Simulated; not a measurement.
**Two states of GdAg2**

```
Gd Ag
1.0
     2.38936    4.13850    0.00000
    -2.38936    4.13850    0.00000
     0.00000    0.00000   13.73898
Gd Ag
2 4
Direct
  0.00000 0.00000 0.00000
  0.00000 0.00000 0.50000
  0.33330 0.33340 0.25000
  0.33330 0.33340 0.75000
  0.66660 0.66670 0.25000
  0.66660 0.66670 0.75000
```

Method: PBE; PAW, plane waves to 420 eV, 6×6×2 Γ-centred mesh, fermi-dirac occupations (width 0.1 eV), atoms fixed.

State A: Gd1 up, Gd2 up (collinear spin). State B: Gd1 down, Gd2 up (collinear spin).

**Question.** Which state is lower, and how do they differ?

**Answer.** State B is lower by 2.5 meV an atom at zero smearing; in free energy at this smearing B lies -1.5 meV an atom from A. So small a gap isn't resolved on this mesh where a state is a metal.

```
state  free energy (meV/atom)  largest moment in a small sphere (μB)  net moment (μB/cell)  gap on mesh (eV)  pressure (GPa)  largest force (eV/Å)
    A                     1.5                                   6.82                 13.93             metal            -5.4                  0.00
    B                     0.0                                   6.85                  0.00             metal            -5.4                  0.00
```

Origin: a known structure type with other elements, at an estimated volume, so it need not be a known compound. Caveats: f shells without a U or exact exchange are poorly placed.

Of two timed runs behind this (inputs of 6 atoms), the shorter needed 4.2 min of wall time and the longer 11 min, on one thread (processor not recorded). The program was a development build.
